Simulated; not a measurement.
**A plane-wave run on CdCu2GeSe4**

Input file of the program:

```yaml
crystal:
  lattice:
    - [-0.005411, 5.837293, 0.036868]
    - [5.745357, -0.005411, -0.052865]
    - [2.921644, 2.879906, -5.737822]
  atoms:
    - { symbol: Se, position: [0.421288, 0.400532, 0.696951] }
    - { symbol: Se, position: [0.556183, 0.113164, 0.283605] }
    - { symbol: Se, position: [0.821523, 0.862096, 0.721816] }
    - { symbol: Se, position: [0.105313, 0.630903, 0.267701] }
    - { symbol: Ge, position: [0.506275, 0.526875, 0.984017] }
    - { symbol: Cd, position: [0.007761, 0.993014, 0.024046] }
    - { symbol: Cu, position: [0.724096, 0.241459, 0.484258] }
    - { symbol: Cu, position: [0.216548, 0.75909, 0.498302] }
kpoints:
  mp_grid: { grid: [4, 4, 3], shift: [0.5, 0.0, 0.5] }
magnetization:
  spin_polarized: false
scf:
  occupations: { method: fermi_dirac }
  lower_state_search: "off"
  max_iter: 200
hamiltonian:
  pseudopotentials: { kind: paw }
  xc: pbe
basis:
  ecutwfc: 420
  fft_grid_basis: typed
output:
  forces: true
  stress: true
  eigenvalues: true
  populations: true
  elf: true
  write_potential: true
  volumetric_format: npy
  dos:
    e_range: [-12, 8]
    de: 0.05
    projected: { site_lists: { Cd: [Cd], Cu: [Cu], Ge: [Ge], Se: [Se] } }
checkpoint:
  read: saved_state
```

Launched with:

```sh
dft run input.yaml --threads 2 --pin off --max-ram 2560MiB --backend cpu --events-out ev --progress --plain --runs-dir out
```

The run starts from an earlier solution of this cell. 

Output (shortened):

```
SCF iter   1: F=—  Δρ=7.85e-4  dr2=1.34e-3
SCF iter   2: F=—  Δρ=6.41e-4  dr2=6.07e-4
SCF iter   3: F=—  Δρ=6.90e-4  dr2=7.43e-4
SCF iter   4: F=—  Δρ=1.13e-4  dr2=2.60e-5
SCF iter   5: F=—  Δρ=1.46e-4  dr2=3.03e-5
SCF iter   6: F=—  Δρ=7.94e-5  dr2=8.98e-6
SCF iter   7: F=—  Δρ=2.86e-5  dr2=1.31e-6
SCF iter   8: F=—  Δρ=8.62e-6  dr2=1.24e-7
SCF iter   9: F=-47677.4434 eV  Δρ=1.89e-6  dr2=8.03e-9
Free energy (F): -47677.4434 eV
Harris-Foulkes:  -47677.4434 eV  (|F-HF|=1.38e-8)
Internal energy: -47677.4192 eV  (E = F + TS)
E sigma→0 (E₀):  -47677.4313 eV
Entropy (-TS):   -0.0242 eV (-3.022 meV/atom)
Fermi energy:    8.4824 eV
--- Per-component energies (eV) ---
  E_band       = -3227.1656
  E_kinetic    = 1689.8951
  E_local      = -27770.3637  (includes V_loc(G=0)·N_el)
  E_nonlocal   = -1136.0670
  E_hartree    = 12899.2002
  E_xc         = -845.4932
  E_vxc        = -906.3532  (∫ρ·V_xc dr)
  E_paw        = -17086.2253  (= ΣΔE_a)
  E_vpaw       = -902.6736  (= ΣTr[D̂ρ^β])
  E_aug_tail   = -0.0015  (compensation charges beyond the density's cutoff)
  E_ewald      = -15428.3639
  E_smearing   = -0.0242  (= −TS)
--- Forces (eV/Å), atoms counted from 1 ---
  atom   1  Se     1.0911    -0.9893    -1.2359
  atom   2  Se     0.5155     0.3384     1.0984
  atom   3  Se     1.6588     2.4783     1.2287
  atom   4  Se    -2.9346     1.4834    -1.1707
  atom   5  Ge    -1.9425    -2.0356    -1.8401
  atom   6  Cd     1.8097    -1.7878     2.0158
  atom   7  Cu     0.1325     0.3517     0.4705
  atom   8  Cu    -0.3305     0.1609    -0.5665
--- Stress (GPa, compression-positive) ---
        3.7233      -0.0511       3.8661
       -0.0511       2.8611      -0.4811
        3.8661      -0.4811       2.7853
  P = ⅓ Tr σ = 3.1232 GPa (31.232 kbar)
--- Löwdin populations: 8 sites ---
  site symbol       q [e]
     0     Se     16.5709
     1     Se     16.5029
     2     Se     16.4373
     3     Se     16.5829
     4     Ge     13.6450
     5     Cd     18.8178
     6     Cu     18.4060
     7     Cu     18.4128
  spilling = 0.0046 (of n_electrons = 136.0000)
```

Absolute energies hang on the potentials; compare differences alone.

Origin: a cell with some sites substituted, so it need not be a known compound. Caveats: atoms or cell far from equilibrium.

(1) What did the run cost?

Answers

(1) It took 54 s on 2 threads of Arm Neoverse N1 (shared host), peak memory 0.67 GiB, starting from a saved density.
